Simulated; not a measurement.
CuO:

```xyz
4
Lattice="3.1795 0.0000 0.0000 -1.5898 2.7536 0.0000 0.0000 0.0000 4.4315" Properties=species:S:1:pos:R:3 pbc="T T T"
Cu    0.0000    0.0000    0.0000
Cu    0.0000    0.0000    2.2157
O     0.0000    1.8357    1.1079
O     1.5898    0.9179    3.3236
```

Measurements of this composition are mostly on another form, of space group No. 15.

Base run:

```yaml
Program: an electronic-structure code
Functional: LDA
Potentials_or_basis: built-in PAW
Cutoff: "420 eV (not typed: the program's choice for these potentials)"
k_mesh: 10 × 10 × 6
Occupations: fermi-dirac, width 0.05 eV
Spin: no spin polarisation
Hubbard_terms: Cu d U = 1 eV
```

Its results: band gap on the k mesh none (metal or under the smearing width); pressure -9.5 GPa.

Problem. After a change of settings the same cell gave: band gap on the k mesh none (metal or under the smearing width); pressure -7.2 GPa. Which change was it?
A. hubbard terms from Cu d U = 1 eV to Cu d U = 8 eV
B. hubbard terms from Cu d U = 1 eV to none; hubbard projectors from ortho-atomic (the default) to none
C. hubbard terms from Cu d U = 1 eV to Cu d U = 5 eV

Solution. C.

Caveats: the run has no spin polarisation; U without spin polarisation on a metal has little footing; the PAW data sets come from PBE, with cores solved anew for the run's functional, which leaves a small shift of forces and pressure.

Cost: 8 timed runs behind this (inputs of 4 atoms) took 5.8 to 7.2 s of wall time each (median 6.9 s), on 2 threads of Arm Neoverse V2. Launch command: `dft run input.yaml --threads 2 --pin off --max-ram 5632MiB --backend cpu --events-out ev --progress --plain --runs-dir out`. The hosts were shared with other jobs. The program was a development build.
